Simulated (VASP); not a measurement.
Input of a VASP 6.6.1 run:

The input INCAR:

```
PREC = Accurate
ENCUT = 520
EDIFF = 1E-7
ISMEAR = 1
SIGMA = 0.15
LREAL = F
LASPH = T
NELM = 100
ALGO = Normal
ISIF = 2
LWAVE = F
LCHARG = T
GGA = PE
LELF = T
LVHAR = T
NBANDS = 24
```

KPOINTS

```
Automatic mesh
0
Gamma
  4 4 1
```

The input POSCAR:

```
LaB6
1.0
    4.1990350000      0.0000000000      0.0000000000
   -0.0996090000      4.1425060000      0.0000000000
    0.0000000000      0.0000000000     13.4343130000
La B
1 6
Direct
   -0.0049162147      0.0240303816      0.2776839426
    0.1823744777      0.4860787166      0.1145981190
    0.7856644171      0.5303173972      0.1238351377
    0.5311602955      0.2317930258      0.1597487717
    0.5599379248      0.8100567627      0.1722233210
    0.4763785744      0.4819073286      0.0442538446
    0.4895243501      0.5032364467      0.2323910423
```

Potentials or basis: VASP PAW PBE potentials, release 64 (La, B).

The run is started by

```sh
$ cat potpaw_PBE.64/La/POTCAR potpaw_PBE.64/B/POTCAR > POTCAR
$ mpirun -np 1 vasp_std > vasp.out
```

(1) What does it give for the band gap on the k mesh?

(2) Predict the largest force.

Results:

(1) none (metal or under the smearing width).

(2) 6.227 eV/Å.

Caveat: the k mesh is coarse (spacing up to 0.38 Å⁻¹), so the values aren't converged.

The PBE single point behind this (7 atoms in its input) took 53 s (wall time) on one MPI rank of Intel Xeon 6975P-C (Granite Rapids). The host was shared, so the time is rough.
